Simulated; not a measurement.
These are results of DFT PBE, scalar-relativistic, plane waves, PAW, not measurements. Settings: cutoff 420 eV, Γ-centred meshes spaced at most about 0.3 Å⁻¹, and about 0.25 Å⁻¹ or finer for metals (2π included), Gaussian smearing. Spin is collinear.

These are static total energies at zero pressure.

Two forms of V3MoSe8 were relaxed alike.

A. (parallel moments up to 0.6 μB)

```
CELL_PARAMETERS angstrom
3.33467 0.00000 0.00000
-1.66734 2.88791 0.00000
0.00000 0.00000 28.26203
ATOMIC_POSITIONS crystal
V 0.00000 0.00000 0.75109
V 0.00000 0.00000 0.00000
V 0.00000 0.00000 0.24891
Mo 0.00000 0.00000 0.50000
Se 0.33333 0.66667 0.80695
Se 0.33333 0.66667 0.05588
Se 0.33333 0.66667 0.30480
Se 0.33333 0.66667 0.55996
Se 0.66667 0.33333 0.94412
Se 0.66667 0.33333 0.19304
Se 0.66667 0.33333 0.44004
Se 0.66667 0.33333 0.69520
```

B. (opposed moments near 0.9 μB on the magnetic atoms, averaged by element; signs in the order of the file + − − 0 0 0 0 0 0 0 0 0)

```
CELL_PARAMETERS angstrom
3.33457 0.00000 0.00000
-1.66729 2.88782 0.00000
0.00000 0.00000 29.21457
ATOMIC_POSITIONS crystal
V 0.00000 0.00000 0.12618
V 0.00000 0.00000 0.62402
V 0.66667 0.33333 0.37555
Mo 0.66667 0.33333 0.87426
Se 0.66667 0.33333 0.18092
Se 0.66667 0.33333 0.67875
Se 0.00000 0.00000 0.43029
Se 0.00000 0.00000 0.93123
Se 0.66667 0.33333 0.07143
Se 0.66667 0.33333 0.56929
Se 0.00000 0.00000 0.32081
Se 0.00000 0.00000 0.81728
```

Question: Which would you expect to be lower, and how large is the difference?

Answer: B is lower, by 71 meV/atom. A has space group P-3m1 (No. 164), 22.7 Å³/atom and no gap on its mesh; B has V and Mo ordered on 2H molybdenite sites, space group P3m1 (No. 156), 23.4 Å³/atom and a gap of 0.08 eV. Counting Se atoms around Mo and V (those within 1.25 times the shortest such distance or 1.15 times the sum of covalent radii, 1.27 where that leaves under three), A and B both have V 6, Mo 6. Their magnetic states differ too, which can make part of the margin. Both come from invented guesses. Shaken at random and relaxed again, A came back.

No dispersion correction is applied, so the spacing and binding between layers, chains or molecules are poorly described (P-3m1, P3m1), and this can change margins and order among such cells. Kohn–Sham gaps at this level usually fall short of measured ones. No Hubbard U is applied to the 3d shell of V. Another magnetic order may lie lower. Cells without such a test can be saddle points.
